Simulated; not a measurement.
## ThSi2

Method: PBE, scalar-relativistic; no spin polarisation; PAW, 420 eV, 10×10×10 k-mesh, Gaussian smearing of 0.05 eV; PAW files: the program's generated set soft_2.

```
Th Si
1.0
    -2.06624    2.06624    7.22717
     2.06624   -2.06624    7.22717
     2.06624    2.06624   -7.22717
Th Si
2 4
Direct
  0.00000 0.00000 0.00000
  0.75000 0.25000 0.50000
  0.41676 0.41676 0.00000
  0.16676 0.66676 0.50000
  0.33324 0.83324 0.50000
  0.58324 0.58324 0.00000
```

The compound is reported in the structure type of the start.

The run above is the reference. The same cell was run again with other input settings; several of them aren't fit for production, so the rows show the settings' effect and aren't properties of the material.

```tsv
keys changed	outcome	ΔE (meV/atom)	P (GPa)	gap on the mesh (eV)	cell moment (μB)	largest force component (eV/Å)	SCF iterations	rough core-seconds	new warnings
none (reference)	converged	0.0	0.0	metal	–	0.008	–	–	–
hamiltonian.dispersion: "d4"	converged	–	-3.6	metal	–	0.007	6	22	–
scf.lower_state_search: "standard"; scf.occupations.width: 0.05 → null; scf.occupations.method: "gaussian" → "tetrahedron"	converged	0.2	-0.1	metal	–	0.000	6	30	band table not solved further; tetrahedron derivatives may miss energy slope
scf.occupations.method: "gaussian" → "cold"; scf.occupations.width: 0.05 → 0.001	converged	0.0	0.0	metal	–	0.005	6	40	–
hamiltonian.hubbard: {"sites": [{"species": "Th", "l": "f", "u_eff": 2.0}], "double_counting": "fll"}	converged	–	1.2	metal	–	0.011	7	30	filled band counts differ across k points
basis.ecutwfc: 420 → "14.7 Ry"; scf.algorithm: "density_mixing"	converged	768.4	1.5	metal	–	0.011	6	7	cutoff below recommended
scf.occupations.width: 0.05 → null; scf.occupations.method: "gaussian" → "tetrahedron_uncorrected"; hamiltonian.xc: "pbe" → "r2scan"; kpoints.mp_grid.shift: [0.5, 0.5, 0.5]	converged	–	-0.2	metal	–	0.013	7	40	band table not solved further; cutoff below recommended
scf.occupations.method: "gaussian" → "methfessel_paxton"	converged	0.0	0.0	metal	–	0.010	6	30	–
```

ΔE is the energy with the smearing extrapolated to zero. It is left out where the change alters the Hamiltonian or the spin treatment. The varied runs start from atomic densities (corrected by the program's trained start where that serves), with the default search for lower states unless a row changes it.

(1) What happens with these changes: scf.occupations.method: "gaussian" → "fermi_dirac"; scf.occupations.width: 0.05 → 0.2?

Answer:

(1) outcome converged, ΔE (meV/atom) -1.4, P (GPa) 0.1, gap on the mesh (eV) metal, largest force component (eV/Å) 0.011, SCF iterations 6, rough core-seconds 24.

The pair part of a dispersion correction pulls inward (a three-body part mostly pushes out), and in metals and ionic crystals with large ions it often overbinds.

Of the reference: No spin–orbit coupling, a notable omission for heavy elements.

Hardware used for the timed runs behind this: 4 threads of Arm Neoverse V1. The hosts were shared, and the program was a development build.
